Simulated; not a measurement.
# GeAs$_{2}$ (P-42_1m) at 3 levels of theory

One geometry, relaxed with PBE; plane waves with PAW potentials, scalar-relativistic. No spin polarisation. Gaps are the least over mesh and band path; pressure is positive in compression, and isn't given for hybrids.

```
Ge As
1.0
     5.26732    0.00000    0.00000
     0.00000    5.26732    0.00000
     0.00000    0.00000    5.62394
Ge As
2 4
Direct
  0.50000 0.50000 0.00000
  0.00000 0.00000 0.00000
  0.83376 0.33376 0.27321
  0.66624 0.83376 0.72679
  0.16624 0.66624 0.27321
  0.33376 0.16624 0.72679
```

```json
{"level": "PBE", "cutoff (eV)": "420", "k mesh": "6×6×6", "gap (eV)": "0.86", "pressure (GPa)": "0.0"}
{"level": "r2SCAN", "cutoff (eV)": "500", "k mesh": "6×6×6", "gap (eV)": "1.09", "pressure (GPa)": "-2.1"}
{"level": "HSE06", "cutoff (eV)": "420", "k mesh": "4×4×4", "gap (eV)": "1.40", "pressure (GPa)": "-"}
```

The cell holds layers, chains or molecules and no dispersion correction was added, so their binding is poorly described.

The cell was found from a proposed guess, not taken from experiment.

Wall time of the runs with 6 atoms in the input, where recorded: PBE cell relaxation (2 runs), 67 s to 2.9 min each; PBE single point, 3 min; r2SCAN single point, 3.9 min; HSE06 single point, 33 min. They ran on one thread of Intel Xeon at 2.7 GHz. This isn't a like-for-like benchmark. The hosts were shared, and the program was a development build.
